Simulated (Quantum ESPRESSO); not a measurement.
# Na4H (I4/m) in Quantum ESPRESSO: reference runs

How does Na4H come out in PBE? The cell is run as given.

All numbers are computed with Quantum ESPRESSO 7.5; they aren't measurements. Logs are shortened: lines on timing, memory, paths and dates and some standing lists are left out, and cuts for length are marked.

## 1. Starting point

Symmetry: I4/m, No. 87, tetragonal system. The conventional cell has a = 6.591 Å, b = 6.591 Å, c = 4.078 Å, α = 90.00°, β = 90.00°, γ = 90.00°. Na (site symmetry m) has 9 Na at 2.91 to 2.96 Å and 3 H at 2.92 to 2.95 Å as nearest neighbours. H (site symmetry 4/m) is surrounded by 12 Na at 2.92 to 2.95 Å.

The cell was built by a generator and needn't be a form met in nature.

## 2. Single point, PBE

pw.in

```
&CONTROL
  calculation = 'scf'
  prefix = 'pwscf'
  outdir = './tmp'
  pseudo_dir = './pseudo'
  tprnfor = .true.
  tstress = .true.
  disk_io = 'nowf'
/
&SYSTEM
  ibrav = 0
  nat = 5
  ntyp = 2
  ecutwfc = 60
  ecutrho = 480
  nbnd = 27
  occupations = 'smearing'
  smearing = 'fd'
  degauss = 0.00367493
/
&ELECTRONS
  conv_thr = 1d-09
  electron_maxstep = 120
  mixing_beta = 0.5
/
ATOMIC_SPECIES
Na    22.9898 na_pbe_v1.5.uspp.F.UPF
H      1.0080 H.pbe-rrkjus_psl.1.0.0.UPF
CELL_PARAMETERS angstrom
  -3.2956889900    3.2956889900    2.0389950000
   3.2956889900   -3.2956889900    2.0389950000
   3.2956889900    3.2956889900   -2.0389950000
ATOMIC_POSITIONS crystal
Na     0.5994948700    0.8010710500    0.4005659200
Na     0.8010710500    0.4005051300    0.2015761700
Na     0.1989289500    0.5994948700    0.7984238300
Na     0.4005051300    0.1989289500    0.5994340800
H      0.0000000000    0.0000000000    0.0000000000
K_POINTS automatic
8 8 8 0 0 0
```

Potentials or basis: SSSP 1.3 efficiency PBE.

The run is started by

```console
OMP_NUM_THREADS=1 pw.x -in pw.in > pw.out
```

pw.out:

```text
This program is part of the open-source Quantum ESPRESSO suite
     for quantum simulation of materials; please cite
         "P. Giannozzi et al., J. Phys.:Condens. Matter 21 395502 (2009);
         "P. Giannozzi et al., J. Phys.:Condens. Matter 29 465901 (2017);
         "P. Giannozzi et al., J. Chem. Phys. 152 154105 (2020);
     in publications or presentations arising from this work. More details at

     Message from routine setup:
     using ibrav=0 with symmetry is DISCOURAGED, use correct ibrav instead

     G-vector sticks info
     --------------------
     sticks:   dense  smooth     PW     G-vecs:    dense   smooth      PW
     Sum        2587    1285    419               106023    37531    6971

     Using Slab Decomposition

     bravais-lattice index     =            0
     lattice parameter (alat)  =       9.6136  a.u.
     unit-cell volume          =     597.8128 (a.u.)^3
     number of atoms/cell      =            5
     number of atomic types    =            2
     number of electrons       =        37.00
     number of Kohn-Sham states=           27
     kinetic-energy cutoff     =      60.0000  Ry
     charge density cutoff     =     480.0000  Ry
     scf convergence threshold =      1.0E-09
     mixing beta               =       0.5000
     number of iterations used =            8  plain     mixing
     Exchange-correlation= PBE
                           (   1   4   3   4   0   0   0)

     celldm(1)=   9.613606  celldm(2)=   0.000000  celldm(3)=   0.000000
     celldm(4)=   0.000000  celldm(5)=   0.000000  celldm(6)=   0.000000

     crystal axes: (cart. coord. in units of alat)
               a(1) = (  -0.647827   0.647827   0.400801 )
               a(2) = (   0.647827  -0.647827   0.400801 )
               a(3) = (   0.647827   0.647827  -0.400801 )

     reciprocal axes: (cart. coord. in units 2 pi/alat)
               b(1) = (  0.000000  0.771811  1.247502 )
               b(2) = (  0.771811  0.000000  1.247502 )
               b(3) = (  0.771811  0.771811  0.000000 )

     PseudoPot. # 1 for Na read from file:
     na_pbe_v1.5.uspp.F.UPF
     Pseudo is Ultrasoft, Zval =  9.0
     Generated by new atomic code, or converted to UPF format
     Using radial grid of  819 points,  5 beta functions with:
                l(1) =   0
                l(2) =   0
                l(3) =   1
                l(4) =   1
                l(5) =   2
     Q(r) pseudized with  8 coefficients,  rinner =    1.250   1.250   1.250
                                                       1.250   1.250

     PseudoPot. # 2 for H  read from file:
     H.pbe-rrkjus_psl.1.0.0.UPF
     Pseudo is Ultrasoft, Zval =  1.0
     Generated using "atomic" code by A. Dal Corso  v.5.1
     Using radial grid of  929 points,  2 beta functions with:
                l(1) =   0
                l(2) =   0
     Q(r) pseudized with 0 coefficients

     atomic species   valence    mass     pseudopotential
     Na                9.00    22.98980     Na( 1.00)
     H                 1.00     1.00800     H ( 1.00)

      8 Sym. Ops., with inversion, found

   Cartesian axes

     site n.     atom                  positions (alat units)
         1        Na     tau(   1) = (   0.3900837   0.1289108   0.4008009  )
         2        Na     tau(   2) = (  -0.1289109   0.3900837   0.4008009  )
         3        Na     tau(   3) = (   0.7767375   0.2577429  -0.0000000  )
         4        Na     tau(   4) = (   0.2577429   0.5189158  -0.0000000  )
         5        H      tau(   5) = (   0.0000000   0.0000000   0.0000000  )

     number of k points=    78  Fermi-Dirac smearing, width (Ry)=  0.0037
                       cart. coord. in units 2pi/alat
        k(    1) = (   0.0000000   0.0000000   0.0000000), wk =   0.0039062
        k(    2) = (   0.0964764   0.0964764   0.0000000), wk =   0.0156250
        k(    3) = (   0.1929529   0.1929529   0.0000000), wk =   0.0156250
        k(    4) = (   0.2894293   0.2894293   0.0000000), wk =   0.0156250
        k(    5) = (  -0.3859057  -0.3859057   0.0000000), wk =   0.0078125
        k(    6) = (   0.0964764   0.0000000   0.1559378), wk =   0.0312500
[... 70 lines left out ...]
        k(   77) = (  -0.1929529  -0.6753350   0.1559378), wk =   0.0312500
        k(   78) = (   0.4823822   0.0964764   0.0000000), wk =   0.0156250

     Dense  grid:   106023 G-vectors     FFT dimensions: (  72,  72,  72)

     Smooth grid:    37531 G-vectors     FFT dimensions: (  48,  48,  48)

     Initial potential from superposition of free atoms

     starting charge      36.9748, renormalised to      37.0000
     Starting wfcs are   21 randomized atomic wfcs +    6 random wfcs

     Self-consistent Calculation

     iteration #  1     ecut=    60.00 Ry     beta= 0.50
     Davidson diagonalization with overlap
     ethr =  1.00E-02,  avg # of iterations =  5.4

     Threshold (ethr) on eigenvalues was too large:
     Diagonalizing with lowered threshold

     Davidson diagonalization with overlap
     ethr =  2.53E-04,  avg # of iterations =  3.1

     total energy              =    -382.33064400 Ry
     estimated scf accuracy    <       0.09324702 Ry

     iteration #  2     ecut=    60.00 Ry     beta= 0.50
     Davidson diagonalization with overlap
     ethr =  2.52E-04,  avg # of iterations =  2.0
[... 43 lines left out ...]
     total energy              =    -382.34726448 Ry
     estimated scf accuracy    <          1.3E-09 Ry

     iteration #  9     ecut=    60.00 Ry     beta= 0.50
     Davidson diagonalization with overlap
     ethr =  3.62E-12,  avg # of iterations =  2.1

     End of self-consistent calculation

          k = 0.0000 0.0000 0.0000 (  4661 PWs)   bands (ev):

   -48.6886 -48.6416 -48.6416 -48.6413 -20.7326 -20.7253 -20.6383 -20.6383
   -20.6349 -20.6273 -20.6273 -20.5487 -20.5404 -20.4859 -20.4859 -20.4836
    -0.8353   3.9954   6.7210   6.7210   6.7324   9.3328  10.5675  11.2084
    11.3135  11.3135  11.4319

          k = 0.0965 0.0965 0.0000 (  4671 PWs)   bands (ev):

   -48.6872 -48.6454 -48.6414 -48.6391 -20.7333 -20.7229 -20.6563 -20.6411
   -20.6307 -20.6275 -20.6038 -20.5459 -20.5423 -20.4947 -20.4855 -20.4850
    -0.7349   3.6868   5.9820   6.8147   7.8768   9.2007  10.3019  10.5303
    10.6722  11.1102  11.8613
[... 526 lines left out ...]
          k = 0.4824 0.0965 0.0000 (  4718 PWs)   bands (ev):

   -48.6736 -48.6559 -48.6454 -48.6383 -20.7326 -20.7149 -20.6898 -20.6446
   -20.5978 -20.5944 -20.5672 -20.5556 -20.5527 -20.5143 -20.5082 -20.5018
     0.3028   2.4096   4.3469   5.8895   8.5363   8.8343   9.7551  11.5022
    11.5234  12.2773  12.7668

     the Fermi energy is     4.7702 ev

!    total energy              =    -382.34726451 Ry
     estimated scf accuracy    <          3.5E-11 Ry
     smearing contrib. (-TS)   =      -0.00087351 Ry
     internal energy E=F+TS    =    -382.34639100 Ry

     The total energy is F=E-TS. E is the sum of the following terms:
     one-electron contribution =    -310.97344486 Ry
     hartree contribution      =     161.27157451 Ry
     xc contribution           =     -58.24467673 Ry
     ewald contribution        =    -174.39984393 Ry

     convergence has been achieved in   9 iterations

     Forces acting on atoms (cartesian axes, Ry/au):

     atom    1 type  1   force =    -0.02473886    0.01191067    0.00000000
     atom    2 type  1   force =    -0.01191067   -0.02473886   -0.00000000
     atom    3 type  1   force =     0.01191067    0.02473886    0.00000000
     atom    4 type  1   force =     0.02473886   -0.01191067    0.00000000
     atom    5 type  2   force =    -0.00000000   -0.00000000   -0.00000000

     Total force =     0.054914     Total SCF correction =     0.000006

     Computing stress (Cartesian axis) and pressure

          total   stress  (Ry/bohr**3)                   (kbar)     P=      112.00
   0.00077035  -0.00000000   0.00000000          113.32       -0.00        0.00
   0.00000000   0.00077035   0.00000000            0.00      113.32        0.00
   0.00000000   0.00000000   0.00074345            0.00        0.00      109.37

=------------------------------------------------------------------------------=
   JOB DONE.
=------------------------------------------------------------------------------=
```

Run time: 96 s. Hardware: 1 thread of AMD EPYC 9R14 (Zen 4), shared host; peak memory 0.44 GiB.

What came out:

```yaml
Free_energy: -5202.0995 eV
Pressure: 11.2 GPa
Largest_force: 0.706 eV/Å
Band_gap_on_the_k_mesh: none (metal or under the smearing width)
```

Forces in eV/Å, atoms in the order of the input:
```
Na  -0.636  0.306  0.000
Na  -0.306 -0.636  0.000
Na   0.306  0.636  0.000
Na   0.636 -0.306  0.000
H    0.000  0.000  0.000
```

Levels at points of the mesh, in eV from the Fermi level:
```tsv
k point	band 16	band 17	band 18	band 19	band 20	band 21
(0.00, 0.00, 0.00)	-25.25	-5.61	-0.77	1.95	1.95	1.96
(0.00, 0.00, -0.50)	-25.25	-4.51	-3.13	1.30	2.94	3.30
(0.00, -0.50, 0.00)	-25.26	-3.66	-1.57	0.02	1.22	1.72
(-0.50, -0.50, -0.50)	-25.28	-3.83	-1.57	-1.22	-1.22	3.35
```
